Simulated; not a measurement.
A relaxed cell of GaB3Sb4 is given with its symmetry left out. The cell was found from a structure generator's guess, not taken from experiment.

Theory: DFT PBE, scalar-relativistic, plane waves, PAW. Cutoff 420 eV, Γ-centred mesh, Gaussian smearing, no spin polarisation.

```
Ga B Sb
1.0
     3.86614    0.00000    0.00000
     0.00000    3.86614    0.00000
     0.00000    0.00000   11.16601
Ga B Sb
1 3 4
Direct
  0.00000 0.00000 0.00000
  0.50000 0.50000 0.26899
  0.00000 0.00000 0.50000
  0.50000 0.50000 0.73101
  0.50000 0.00000 0.15361
  0.00000 0.50000 0.38449
  0.50000 0.00000 0.61551
  0.00000 0.50000 0.84639
```

Energies over the elements count from the elements' standard structures at the same level, with no fitted energy shifts.

(1) What space group does it have?

(2) What is its formation energy per atom?

(3) Is it a metal?

Answers

(1) P-4m2 (No. 115), with Ga and B ordered on zinc blende sites. Conventional cell: a = 3.866 Å, c = 11.166 Å. Ga is surrounded by 4 Sb at 2.58 Å; around B on a site of symmetry 2mm lie 4 Sb at 2.32 Å; around B on a site of symmetry -4m2 lie 4 Sb at 2.32 Å; Sb on its first site is surrounded by 2 B at 2.32 Å and 2 Ga at 2.58 Å; 1 more site not described.

(2) +0.34 eV/atom. It can't be a ground state, since the elements alone are lower.

(3) There is no gap on the 10×10×4 mesh, but valence and conduction bands overlap by only 0.12 eV, so at this level it is a semimetal.

The last run used a 10×10×4 mesh (in the run's order of axes) for its 8-atom cell and Gaussian smearing of 0.10 eV. Spin–orbit coupling, which can matter for Sb, is left out. The zero gap may come from the functional, which often closes small gaps, or the cell may be a true semimetal. A structure relaxed within its symmetry needn't be a true minimum.

Wall times with 8 atoms in the input, where recorded: PBE single point, 8 s; PBE cell relaxation (2 runs), 48 s to 5.5 min each. They ran on one thread of Arm Neoverse V2. Launch command: `dft run input.yaml --threads 1 --pin off --max-ram 2560MiB --backend cpu --events-out ev --progress --plain --runs-dir out`. This isn't a like-for-like benchmark. The hosts were shared, and the program was a development build.
